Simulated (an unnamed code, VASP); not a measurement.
# Cross-check of SrO between VASP and the unnamed code, part 2 of 2

Wanted: the spread between two codes on one cell, functional and k mesh. The cell is taken from a series of runs on this material, whose earlier steps may have relaxed, scaled, displaced or heated it; both programs get it as it stands.

VASP 6.6.1 and the unnamed code.

So far. Step 2 (VASP: single point, HSE06): The run ends at a pressure of -1.39 GPa.

## 3. The unnamed code: single point, HSE06

Level of this step: the unnamed code beside VASP: Kohn-Sham DFT, plane waves, HSE06 (unnamed code).

The unnamed code runs on its PAW soft_1 files.

The same cell, functional, mesh and smearing now go to the unnamed code.

input.yaml

```yaml
crystal:
  lattice:
    - [3.73084952, 0.0, 0.0]
    - [0.0, 3.73084952, 0.0]
    - [0.0, 0.0, 5.0466187308]
  atoms:
    - { symbol: Sr, position: [0.0, 0.0, 0.0] }
    - { symbol: Sr, position: [0.5, 0.5, 0.5] }
    - { symbol: O, position: [0.0, 0.0, 0.5] }
    - { symbol: O, position: [0.5, 0.5, 0.0] }
kpoints:
  mp_grid: { grid: [5, 5, 4] }
scf:
  occupations: { method: fermi_dirac, width: 0.02 }
hamiltonian:
  xc: hse06
  pseudopotentials: { kind: paw, paw: { folder: soft_1 } }
basis:
  ecutwfc: 600
output:
  forces: true
  stress: true
```

On the command line:

```sh
> dft run input.yaml --threads 4 --pin off --max-ram 18432MiB --backend cpu --events-out ev --progress --plain --runs-dir out
```

Numbers of over 12 decimals in the logs are rounded to 6 here.

The program printed:

```text
Warning: output.stress: scf.convergence.dr2_threshold = 1e-7 eV (the SCF's general default) is looser than the 4e-10 eV advised for a printed stress (1e-10 eV for each atom of the cell: 4). What an SCF threshold leaves in a stress goes as its square root, and in the free energy as the threshold itself, and one threshold admits the most on a small cell: [figures from the program's tests cut] Set scf.convergence.dr2_threshold to 4e-10 eV or tighter. The threshold is an SCF's pass mark: one that does not reach it within its budget of iterations ends unconverged, or closes short of it on a stop that the run arms, and scf.convergence.dr2_threshold's page says what that costs each kind of run
Warning: output.stress: scf.exx.energy_threshold = 1e-6 eV is looser than the 4e-8 eV advised for a stress under a hybrid functional (1e-8 eV for each atom of the cell: 4). Every SCF of the exchange loop can meet its threshold on dr2 while the loop round them stops early: no threshold on dr2 bounds what that leaves in the stress. Set scf.exx.energy_threshold to 4e-8 eV or tighter. The threshold is the loop's pass mark: a loop that does not reach it within its budget of cycles ends unconverged, and scf.exx.energy_threshold's page has the law
Engine: dft, aarch64-unknown-linux-gnu
Pseudopotentials: kind: paw
Pseudopotential: Sr, paw, valence charge 10, recommended cutoff 420 eV (normal), soft_1/Sr.paw
Pseudopotential: O, paw, valence charge 6, recommended cutoff 420 eV (normal), soft_1/O.paw
Functional definition: HSE06
  parameter a = 0.25
  parameter omega = 0.11/bohr
  exchange = pbe_x - a*pbe_x_sr(omega) + a*exact_x_sr(omega)
  correlation = pbe_c
Crystal: 4 atoms, lattice volume = 70.245 Å³
Basis set: ecut = 600 eV, 2381 PW (Γ), exchange–correlation on 60×60×90 points (8 copies of the dense FFT grid, shifted against one another)
Bands: 20, of which v1, the nominal top of the filled ones, is band 16 counted from 1 (15 counted from 0)
Symmetry: 32 space group operations
Space group: I4/mmm (ITA 139), of the structure as read, at distance tolerance 4.1e-5 Å
k-points: 18 of 100
Non-local potential: Sr, projectors of the file, l = 0: 3, l = 1: 2, l = 2: 2
Non-local potential: O, projectors of the file, l = 0: 2, l = 1: 2, l = 2: 1
PAW form: soft (Blöchl's): semilocal exchange-correlation on the pseudo side does not see the compensation charge
PAW frozen core: Sr, regenerated for the run's functional, and the local potential with it (the file was generated under x = pbe(κ = 0.804, μ = 0.219515), c = pbe(β = 0.066725))
PAW frozen core: O, regenerated for the run's functional, and the local potential with it (the file was generated under x = pbe(κ = 0.804, μ = 0.219515), c = pbe(β = 0.066725))
PAW one-centre angular grid: Sr, 110 points (default); XC on 64 Gauss nodes
PAW one-centre angular grid: O, 110 points (default); XC on 96 Gauss nodes
Initial density: superposition of atomic densities (chi_scale 0.1, normalization cell, long waves kept (reshape's long-wave potential 0.00 eV rms))
Initial wavefunctions: pseudopotential atomic-orbital guess
Functional: x = pbe(κ = 0.804, μ = 0.219515), c = pbe(β = 0.066725), warm-up for x = pbe(κ = 0.804, μ = 0.219515) + 0.25 (exact − pbe) at short range (hse, ω = 0.207870 Å⁻¹), c = pbe(β = 0.066725); HSE06 as pw.x's `hse` composes it (authors' and Libxc's form: `xc: wpbeh`)
SCF iter   1: F=—  HF=-8230.012851 eV  |F-HF|=—  |Δ(HF+E_count)|=         —  Δρ=8.64e-2  dr2=4.40e0  ethr=1.00e-1  ⟨swp⟩=7.6  Hψ=1293  notcnv=0
preconditioner: auto → none  [insulator: Δε(μ)=2.065 eV  Ē_g=14.609 eV  σ=0.020 eV  W_gap=1.00  n_scr=18 (ndim 8)  ℏωp=23.4 eV  f_vac=0.000  D(μ)=0.00/eV (n_scr^D=0)]
iter 2 solved again at ethr=6.74e-4 eV; its pass at ethr=1.38e-2 eV (dr2=2.16e-1 eV) is discarded
SCF iter   2: F=—  HF=-8229.199105 eV  |F-HF|=—  |Δ(HF+E_count)|=   8.14e-1  Δρ=1.64e-2  dr2=2.18e-1  ethr=6.74e-4  ⟨swp⟩=4.6  Hψ=1806  notcnv=0  defer=14
SCF iter   3: F=—  HF=-8229.245978 eV  |F-HF|=—  |Δ(HF+E_count)|=   4.69e-2  Δρ=7.88e-3  dr2=4.47e-2  ethr=6.74e-4  ⟨swp⟩=2.3  Hψ=726  notcnv=0  defer=4
SCF iter   4: F=-8229.277960 eV  HF=-8229.277553 eV  |F-HF|=4.06e-4  |Δ(HF+E_count)|=   3.16e-2  Δρ=1.18e-3  dr2=9.32e-4  ethr=1.40e-4  ⟨swp⟩=4.6  Hψ=950  notcnv=0  defer=15
SCF 1 stopped early in 4 iterations: F = -8229.277960 eV  dr2 = 9.32e-4
  greatest PAW one-centre occupation: 0.987 electrons in one spin orbital (limit 2), on the Sr atom at site 1 (counted from 0), in its partial waves of l = 0
Initial density: handed on by an earlier stage of this run
Initial wavefunctions: those handed on with the density
Functional: x = pbe(κ = 0.804, μ = 0.219515) + 0.25 (exact − pbe) at short range (hse, ω = 0.207870 Å⁻¹), c = pbe(β = 0.066725); HSE06 as pw.x's `hse` composes it (authors' and Libxc's form: `xc: wpbeh`)
Exchange kernel: α = 0.2500, screened, ω = 0.2079 Å⁻¹, Wigner–Seitz truncation, v(0) = 1044.2733 eV·Å³, q-mesh 5×5×4, nearest image of the exchange supercell L = 18.65 Å, pair-density grid 24×24×30, without the augmentation charges, whose exchange is taken in its separable form by FFT convolution over the k-point mesh (sized by the pseudopotential files, 30×30×45 at the most), smooth part of the exact exchange by density-matrix convolution
Frozen-core exchange: fock
SCF iter   1: F=—  HF=-8233.966604 eV  |F-HF|=—  |Δ(HF+E_count)|=         —  Δρ=8.03e-3  dr2=7.77e-2  ethr=2.91e-5  ⟨swp⟩=6.3  Hψ=1496  notcnv=0
preconditioner: auto → none  [insulator: Δε(μ)=4.771 eV  Ē_g=16.828 eV  σ=0.020 eV  W_gap=1.00  n_scr=18 (ndim 8)  ℏωp=23.4 eV  f_vac=0.000  D(μ)=0.00/eV (n_scr^D=0)]
SCF iter   2: F=—  HF=-8233.947874 eV  |F-HF|=—  |Δ(HF+E_count)|=   1.87e-2  Δρ=2.86e-3  dr2=5.21e-3  ethr=2.91e-5  ⟨swp⟩=4.6  Hψ=1129  notcnv=0  defer=1
SCF iter   3: F=—  HF=-8233.957209 eV  |F-HF|=—  |Δ(HF+E_count)|=   9.33e-3  Δρ=7.72e-4  dr2=1.74e-4  ethr=1.22e-5  ⟨swp⟩=3.6  Hψ=949  notcnv=0  defer=4
SCF iter   4: F=—  HF=-8233.957279 eV  |F-HF|=—  |Δ(HF+E_count)|=   6.99e-5  Δρ=4.39e-4  dr2=1.04e-4  ethr=5.24e-7  ⟨swp⟩=3.7  Hψ=889  notcnv=0  defer=3
SCF iter   5: F=-8233.957255 eV  HF=-8233.957260 eV  |F-HF|=5.09e-6  |Δ(HF+E_count)|=   1.87e-5  Δρ=9.88e-5  dr2=7.66e-6  ethr=3.21e-7  ⟨swp⟩=3.1  Hψ=760  notcnv=0  defer=1
SCF 2 stopped early in 5 iterations: F = -8233.957255 eV  dr2 = 7.66e-6
  greatest PAW one-centre occupation: 0.988 electrons in one spin orbital (limit 2), on the Sr atom at site 1 (counted from 0), in its partial waves of l = 0
hybrid outer 1: dexx = +1.229e-2 eV, tail = 2.65e-5 eV
Exchange kernel: α = 0.2500, screened, ω = 0.2079 Å⁻¹, Wigner–Seitz truncation, v(0) = 1044.2733 eV·Å³, q-mesh 5×5×4, nearest image of the exchange supercell L = 18.65 Å, pair-density grid 24×24×30, without the augmentation charges, whose exchange is taken in its separable form by FFT convolution over the k-point mesh (sized by the pseudopotential files, 30×30×45 at the most), smooth part of the exact exchange by density-matrix convolution
Frozen-core exchange: fock
SCF iter   1: F=—  HF=-8233.957197 eV  |F-HF|=—  |Δ(HF+E_count)|=         —  Δρ=5.55e-5  dr2=1.81e-6  ethr=4.14e-7  ⟨swp⟩=6.5  Hψ=894  notcnv=0
preconditioner: auto → none  [insulator: Δε(μ)=4.605 eV  Ē_g=16.805 eV  σ=0.020 eV  W_gap=1.00  n_scr=18 (ndim 8)  ℏωp=23.4 eV  f_vac=0.000  D(μ)=0.00/eV (n_scr^D=0)]
SCF iter   2: F=—  HF=-8233.957197 eV  |F-HF|=—  |Δ(HF+E_count)|=   5.94e-8  Δρ=2.45e-5  dr2=2.04e-7  ethr=5.42e-9  ⟨swp⟩=4.0  Hψ=969  notcnv=0
SCF iter   3: F=—  HF=-8233.957197 eV  |F-HF|=—  |Δ(HF+E_count)|=   4.57e-7  Δρ=1.53e-5  dr2=1.36e-7  ethr=4.58e-10  ⟨swp⟩=4.3  Hψ=1085  notcnv=0  defer=3
SCF iter   4: F=—  HF=-8233.957197 eV  |F-HF|=—  |Δ(HF+E_count)|=   3.34e-8  Δρ=6.08e-6  dr2=3.04e-8  ethr=4.15e-10  ⟨swp⟩=2.4  Hψ=668  notcnv=0  defer=2
SCF iter   5: F=-8233.957197 eV  HF=-8233.957197 eV  |F-HF|=4.33e-10  |Δ(HF+E_count)|=   3.95e-9  Δρ=9.82e-7  dr2=8.91e-10  ethr=8.45e-11  ⟨swp⟩=3.5  Hψ=845  notcnv=0  defer=1
SCF 3 converged in 5 iterations: F = -8233.957197 eV  dr2 = 8.91e-10
  Residual-converged pass: ⟨swp⟩=4.0  Hψ=1028  notcnv=0  max |occ|·‖R‖ = 2.4e-6 eV (tolerance 2.4e-6 eV)  dr2=1.04e-9  dr2_onsite=2.83e-11  max |Δocc| = 0.0e0
hybrid outer 2: dexx = +5.430e-7 eV, tail = 6.36e-9 eV, Δε = 3.01e-3 eV (about 5.58e-5 eV left of the loop's levels)
hybrid SCF converged: 2 outer / 10 inner (+4 warm-up), last move |dexx| = 5.43e-7 eV, tail = 6.36e-9 eV
Stability not checked: this state was not tested for a lower state beside it, because the functional holds exact exchange (a hybrid, or Hartree-Fock), whose exchange loop this test does not read (fock_operator; see scf.lower_state_search)
Free energy (F): -8233.957197 eV
Frozen-core exchange: fock
Harris-Foulkes:  -8233.957197 eV  (|F-HF|=4.33e-10)
Internal energy: -8233.957197 eV  (E = F + TS)
E sigma→0 (E₀):  -8233.957197 eV
Fermi energy:    8.930567 eV
--- Per-component energies (eV) ---
  E_band       = -183.294109
  E_kinetic    = 808.652604
  E_local      = -1794.255318  (includes V_loc(G=0)·N_el)
  E_nonlocal   = 566.908458
  E_hartree    = 481.338509
  E_xc         = -398.121490
  E_vxc        = -398.135944  (∫ρ·V_xc dr)
  E_exx        = -85.741449  (= α·E_x^exact, valence–valence)
  E_paw        = -5723.818253  (= ΣΔE_a)
  E_vpaw       = -157.659193  (= ΣTr[D̂ρ^β])
  E_aug_tail   = 0.000370  (compensation charges beyond the density's cutoff)
  E_ewald      = -2088.123262
  E_core_change = -0.797357  (= ΣΔE_core)
  E_smearing   = -0.000000  (= −TS)
  E_closure    = -0.000009  (closes the sum)
  Σ components = -8233.957197   (vs F -8233.957197, Δ=0.00e0)
--- Forces (eV/Å), atoms counted from 1 ---
  atom   1  Sr    -0.00000000    -0.00000000     0.00000000
  atom   2  Sr    -0.00000000     0.00000000     0.00000000
  atom   3  O      0.00000000    -0.00000000    -0.00000000
  atom   4  O      0.00000000     0.00000000     0.00000000
  max |Σ_I F_I| component: 1.43e-30 eV/Å
--- Stress (GPa, compression-positive) ---
       -3.616995       0.000000       0.000000
       -0.000000      -3.616995       0.000000
        0.000000       0.000000       1.552653
  P = ⅓ Tr σ = -1.8938 GPa (-18.938 kbar)
--- Band table (eV; the first three rows and the last of 18) ---
  k-point 0: bands = [... 12 lower, 6.3885, 6.5118, 6.5118, 6.6263, 11.2325, 11.7445]
  k-point 1: bands = [... 12 lower, 6.3479, 6.3479, 6.4221, 6.4221, 11.5535, 12.4252]
  k-point 2: bands = [... 12 lower, 6.3228, 6.3228, 6.3228, 6.3228, 12.4758, 12.4758]
  k-point 17: bands = [... 12 lower, 5.7658, 5.7658, 5.9757, 5.9757, 14.4214, 14.4214]
  guard bands above this table: 2 of the run's 20 bands. The solve was not asked for them (output.publish_guard_bands: true or output.eigenvalues: true publishes all)
```

Together with a second run for the bands (not shown), it took 6.6 min on 4 threads of Arm Neoverse V2, shared host.

The run ends at a pressure of -1.89 GPa.

## 4. Comparison

Known differences besides the potentials themselves: exact exchange at q = 0 is treated differently, which shows on coarse meshes; VASP keeps PBE cores, the unnamed code makes them for the functional; the cutoff is 600 eV in the unnamed code and 520 eV in VASP; VASP takes a coarser grid for exact exchange (PRECFOCK = Fast). Total energies have different zeros and are not compared.

Compared:

```tsv
quantity	unnamed code	VASP	difference
pressure (GPa)	-1.89	-1.39	-0.50
gap on the k mesh (eV)	4.606	4.554	+0.052
```

A gap on the mesh is an upper bound, since the band edges may lie between its points.

## 5. Outcome

| Item | Value |
| --- | --- |
| difference in gap on the k mesh (single point, HSE06) | 0.052 eV |
| difference in pressure (single point, HSE06) | -0.50 GPa |

What this shows: The difference in gap on the k mesh is 0.052 eV (single point, HSE06), within the 0.08 eV picked in this series as the mark of a large difference. How closely two codes agree says nothing of how well the functional describes the real material.

[Lines on the potential files, build, host, timing and source positions are cut from VASP's logs without a mark.]

[Logs are printed without paths, hosts, clocks, repeated set-up lines and the standing remarks that a program may print on its own settings, such as how far it seeks lower states.]

[Hosts, paths, dates, database ids (printed as entryN), source tags and the programs' standing remarks are cut or masked in the printed files.]

[VASP runs that did not converge can be left out without a line of their own.]
